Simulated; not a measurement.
The calculation used DFT PBE, scalar-relativistic, plane waves, PAW. Settings: cutoff 420 eV, Γ-centred meshes spaced at most about 0.3 Å⁻¹ (2π included), Gaussian smearing. No spin polarisation.

All energies are static (0 K, no zero-point motion).

Two relaxed structures of Mg₂Zn₃S₅:

A.

```
Mg Zn S
1.0
    -1.82359    1.82359   12.88238
     1.82359   -1.82359   12.88238
     1.82359    1.82359  -12.88238
Mg Zn S
2 3 5
Direct
  0.19859 0.19859 0.00000
  0.80141 0.80141 0.00000
  0.59817 0.59817 0.00000
  0.40183 0.40183 0.00000
  0.00000 0.00000 0.00000
  0.69837 0.69837 0.00000
  0.30163 0.30163 0.00000
  0.90253 0.90253 0.00000
  0.50000 0.50000 0.00000
  0.09747 0.09747 0.00000
```

B.

```
Mg Zn S
1.0
     1.82484    1.05357   14.86122
    -1.82484    1.05357   14.86122
     0.00000   -2.10715   14.86122
Mg Zn S
2 3 5
Direct
  0.40027 0.40027 0.40027
  0.59973 0.59973 0.59973
  0.00000 0.00000 0.00000
  0.80043 0.80043 0.80043
  0.19957 0.19957 0.19957
  0.69919 0.69919 0.69919
  0.10132 0.10132 0.10132
  0.50000 0.50000 0.50000
  0.89868 0.89868 0.89868
  0.30081 0.30081 0.30081
```

Question: Which placement of the atoms is lower in energy, and by how much?

Answer: A is lower, by 6 meV/atom. The two share one framework of sites and differ in which element sits where. A has Mg and Zn ordered on rock salt sites, space group I4/mmm (No. 139), 17.1 Å³/atom and a gap of 0.38 eV on its mesh; B has Mg and Zn ordered on rock salt sites, space group R-3m (No. 166), 17.1 Å³/atom and a gap of 0.79 eV. Counting S atoms around Mg and Zn (those within 1.25 times the shortest such distance or 1.15 times the sum of covalent radii, 1.27 where that leaves under three), A and B both have Mg 6, Zn 6. Both come from invented guesses. The lowest form computed isn't among them: it has Mg and Zn ordered on zinc blende sites, space group I-4m2 (No. 119), 21.3 Å³/atom and lies 182 meV/atom below the best shown.

Kohn–Sham gaps at this level usually fall short of measured ones. Cells relaxed within their symmetry can be saddle points.
